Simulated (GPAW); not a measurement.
The system is NiO.

```
CELL_PARAMETERS angstrom
2.50462 0.00000 0.00000
0.00000 2.50462 0.00000
0.00000 0.00000 2.50462
ATOMIC_POSITIONS crystal
Ni 0.00000 0.00000 0.00000
O 0.50000 0.50000 0.50000
```

Measurements of this composition are mostly on another form, of space group No. 225.

Program: GPAW 26.7.0. Alike in all runs: task single point; potentials or basis GPAW PAW data sets (gpaw-data 1.2.1), pw; spin collinear, ferromagnetic start; cell as given; k mesh 11 × 11 × 11; cutoff (eV) 800; smearing fermi-dirac 0.05 eV.

Problem. Order these runs on this cell by their pressure, lowest first.
A. level r2SCAN+U; U Ni d U = 8 eV
B. level r2SCAN
C. level r2SCAN+U; U Ni d U = 4 eV

Solution. A (29.2 GPa), C (31.9 GPa), B (34.0 GPa).

Caveats: the stock nickel data set gives pressures a few GPa off other programs; the pressure on the cell as given is tens of GPa; the PAW data sets were made with another functional, which shifts forces and pressure a little; a cell with one magnetic atom can't hold antiferromagnetic order, which such compounds often take.

Wall time of the runs with 2 atoms in the input: r2SCAN+U single point (2 runs), 3.3 to 3.7 min each; r2SCAN single point, 4 min. They ran on one thread of Arm Neoverse V1. This isn't a like-for-like benchmark. The hosts were shared, so the times are rough.
